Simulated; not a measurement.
## S started on a N site next to a Si vacancy in β-Si3N4, 41 atoms, charge −1 (first site at 0.700, 0.670, 0.417 in fractions of the cell)

All numbers come from an electronic-structure code (PAW, plane waves, no spin–orbit coupling) at the single k point (¼, ¼, ¼) without its symmetry partners. The atoms were relaxed with PBEsol in a fixed cell; other functionals are single points on those atoms unless said otherwise. The valence top and gap of the host come from its small cell on a dense mesh, with the band extrema sought between the mesh points, lined up by the mean potential, PBEsol gap 4.19 eV, HSE06 gap 5.76 eV. The charge correction uses an assumed dielectric constant of 8.

Cell: a = 7.625 Å, b = 7.625 Å, c = 8.731 Å, α = 90.00°, β = 90.00°, γ = 120.00°.

Nearest atoms after relaxation, from the placed atom (for vacancies from the middle of the vacant sites): Si at 2.14 Å, Si at 2.15 Å, N at 2.47 Å, N at 2.52 Å, N at 2.62 Å, N at 3.00 Å, N at 3.02 Å, Si at 3.10 Å.

Chemical potentials μ are those of reference phases of the elements at zero temperature by the same functional (the usual solids, diamond for C, grey Sn, and the molecules H2, N2, O2, F2, Cl2, Br2 and S8).

```
functional  E(defect) − E(host) − Σ nμ + q·E_VBM (eV)  monopole (eV)  alignment (eV)  formation energy at E_F = VBM (eV)         moment (μB)            wall time, shared host
    PBEsol                                      10.32           0.33            0.23                               10.88                 2.0  47 s on NVIDIA H100 (relaxation)
     HSE06                                      11.72           0.33            0.22                               12.27  0.0 (absolute 2.1)               83 s on NVIDIA H100
```

HSE06 one-electron levels near the gap (the ten most localised at most), from the host's valence top, not corrected for the charge's images:

```
level (eV)  spin  filling  atoms sharing it  element of the atom with most weight
     -0.30    up     1.00               8.8                                     N
     -0.24  down     1.00               4.9                                     N
     -0.06  down     1.00               7.5                                     N
      0.23    up     1.00               5.6                                     N
      1.59    up     0.00               6.0                                     N
      2.04  down     0.00               2.8                                     N
```

PBEsol tends to spread a hole over several anions where a hybrid would trap it on one, and single points on PBEsol atoms lack that distortion.

All elements are taken at their own reference at once; growth conditions shift these energies, within the limits that competing phases set.

One k point and a cell of this size can leave errors of several tenths of an eV in such numbers.
